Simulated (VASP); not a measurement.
# AlN: GW0, energies updated in G on LDA, bands on a path

AlN, P6_3mc (no. 186), 4 atoms in the cell. LDA, GW bands on a path; PAW potentials Al_GW, N_GW (LDA set).

GW scheme: evGW0; Iterations: 3; Orbital cutoff (eV): 500; Response cutoff (eV): 160; Empty bands, in units of the plane waves under the response cutoff: 1; Frequency points: 96.

## Input

INCAR.step1:
```
PREC = Accurate
ENCUT = 500
ISMEAR = 0
SIGMA = 0.05
LASPH = T
LREAL = F
GGA = CA
ALGO = Normal
EDIFF = 1E-8
NELM = 150
LWAVE = T
LCHARG = F
KPAR = 4
```

INCAR.step2, as INCAR.step1 but for:
```
- ALGO = Normal
- NELM = 150
+ ALGO = Exact
+ NELM = 1
+ ISTART = 1
+ NBANDS = 204
+ LOPTICS = T
```

INCAR.step3:
```
PREC = Accurate
ENCUT = 500
ISMEAR = 0
SIGMA = 0.05
LASPH = T
LREAL = F
GGA = CA
ALGO = EVGW0
NBANDS = 204
NBANDSGW = 16
ENCUTGW = 160
NOMEGA = 96
PRECFOCK = Fast
ISTART = 1
LWAVE = F
LCHARG = F
NELMGW = 3
OMEGAMAX = 20
KPAR = 4
```

KPOINTS:
```
k-points
0
Gamma
  6 6 4
```

KPOINTS_OPT:
```
path GMKGALHA,LM,KH
12
line-mode
reciprocal
 0.0000000000  0.0000000000  0.0000000000  G
 0.5000000000  0.0000000000  0.0000000000  M

 0.5000000000  0.0000000000  0.0000000000  M
 0.3333333333  0.3333333333  0.0000000000  K

 0.3333333333  0.3333333333  0.0000000000  K
 0.0000000000  0.0000000000  0.0000000000  G

 0.0000000000  0.0000000000  0.0000000000  G
 0.0000000000  0.0000000000  0.5000000000  A

 0.0000000000  0.0000000000  0.5000000000  A
 0.5000000000  0.0000000000  0.5000000000  L

 0.5000000000  0.0000000000  0.5000000000  L
 0.3333333333  0.3333333333  0.5000000000  H

 0.3333333333  0.3333333333  0.5000000000  H
 0.0000000000  0.0000000000  0.5000000000  A

 0.5000000000  0.0000000000  0.5000000000  L
 0.5000000000  0.0000000000  0.0000000000  M

 0.3333333333  0.3333333333  0.0000000000  K
 0.3333333333  0.3333333333  0.5000000000  H
```

POSCAR:
```
AlN
1.0
    3.1130000000      0.0000000000      0.0000000000
   -1.5565000000      2.6959370820      0.0000000000
    0.0000000000      0.0000000000      4.9810000000
Al N
2 2
Direct
    0.6666666667      0.3333333333      0.5000000000
    0.3333333333      0.6666666667      0.0000000000
    0.6666666667      0.3333333333      0.8800000000
    0.3333333333      0.6666666667      0.3800000000
```

Commands (each step's output is kept before the next begins):
```
cat potpaw_LDA.64/Al_GW/POTCAR potpaw_LDA.64/N_GW/POTCAR > POTCAR
cp INCAR.step1 INCAR
mpirun -np 4 vasp_std > vasp.out
rm KPOINTS_OPT
cp INCAR.step2 INCAR
mpirun -np 4 vasp_std > vasp.out
cp INCAR.step3 INCAR
mpirun -np 4 vasp_std > vasp.out
```

## Result

- Quasiparticle gap on the path (eV): 6.12
- Starting gap on the path (eV): 4.24
- Direct quasiparticle gap on the path (eV): 6.12
- Direct starting gap on the path (eV): 4.24
- Correction of the gap between the band edges on the mesh (eV): 1.88
- Shift of the valence top (eV): -0.90
- Shift of the conduction bottom (eV): 0.97

Band edges at the points of the path that lie on the mesh, from the valence top (eV):

| point | highest filled, start | highest filled, quasiparticle | lowest empty, start | lowest empty, quasiparticle |
|---|---|---|---|---|
| G | 0.00 | 0.00 | 4.24 | 6.12 |
| M | -0.66 | -0.78 | 5.67 | 7.66 |
| K | -2.40 | -2.67 | 4.91 | 6.76 |
| A | -0.52 | -0.61 | 6.42 | 8.53 |
| L | -1.36 | -1.54 | 5.21 | 7.15 |
| H | -0.79 | -0.91 | 7.31 | 9.43 |

The bands on the path are those of LDA moved by quasiparticle shifts. At path points that lie on the mesh the shifts are the computed ones, and between them they are interpolated.

Limits: the gap still moves in the last iteration.

VASP 6.6.1 took 768 s on 4 cores (Intel Xeon Platinum 8488C (Sapphire Rapids)), a shared host.
